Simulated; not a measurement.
# Dy2O3: the cost of one run

Computed with an electronic-structure code (DFT PBE, scalar-relativistic, plane waves, PAW; 4f electrons in the core of a trivalent norm-conserving potential, unless a step names another level, unless a step's input says otherwise).

1 further run of the same task is left out (it didn't finish). Runs told in other sessions of the task aren't counted.

**1. The structure to begin with**

It takes space group P-3m1 (No. 164, trigonal). Conventional cell: a = 3.665 Å, b = 3.665 Å, c = 5.878 Å, α = 90.00°, β = 90.00°, γ = 120.00°. Around Dy (site symmetry 3m) lie 7 O at 2.20 to 2.58 Å. Around O (site symmetry -3m) lie 6 Dy at 2.58 Å. O (site symmetry 3m) has 4 Dy at 2.20 to 2.32 Å in its first shell of neighbours.

As a file:

```
Dy O
1.0
     3.66546    0.00000    0.00000
    -1.83273    3.17439    0.00000
     0.00000    0.00000    5.87822
Dy O
2 3
Cartesian
  1.8327 1.0581 4.4045
  0.0000 2.1163 1.4737
  0.0000 0.0000 0.0000
  1.8327 1.0581 2.0845
  0.0000 2.1163 3.7938
```

It came out lowest among 19 distinct ends of the trial cells. At a tolerance of 0.02 Å it has space group P-3m1 (No. 164).

**2. Tight relaxation for the response runs, on the response runs' mesh and smearing**

input.yaml reads:

```yaml
crystal:
  lattice:
    - [3.6654649452, 0.0, 0.0]
    - [-1.8327324726, 3.1743857592, 0.0]
    - [0.0, 0.0, 5.8782168082]
  atoms:
    - { symbol: Dy, position: [0.6666666667, 0.3333333333, 0.7492953027] }
    - { symbol: Dy, position: [0.3333333333, 0.6666666667, 0.2507046973] }
    - { symbol: O, position: [0.0, 0.0, 0.0] }
    - { symbol: O, position: [0.6666666667, 0.3333333333, 0.3546064694] }
    - { symbol: O, position: [0.3333333333, 0.6666666667, 0.6453935306] }
basis:
  ecutwfc: 630
kpoints:
  mp_grid: { grid: [6, 6, 4] }
hamiltonian:
  xc: pbe
  pseudopotentials:
    kind: paw
    paw: { Dy: "pseudopotentials/pbe/nc/lanthanide_3plus/Dy.nc.paw" }
scf:
  occupations: { method: fixed }
output:
  forces: true
  stress: true
  eigenvalues: true
  write_density: true
  write_potential: true
  elf: true
  volumetric_format: npy
relax:
  adjacent_minimum: "off"
  f_tol: 0.001
  max_steps: 60
  cell: { stress_tol: 0.01 }
```

Started as:

```sh
$ dft run input.yaml --threads 3 --pin off --max-ram 8448MiB --backend cpu --events-out ev --progress --plain --runs-dir out
```

Q: Estimate wall time and peak memory on 3 threads of Intel Xeon 6975P-C (Granite Rapids), shared host.

About 5 s, with a peak of 0.45 GiB.
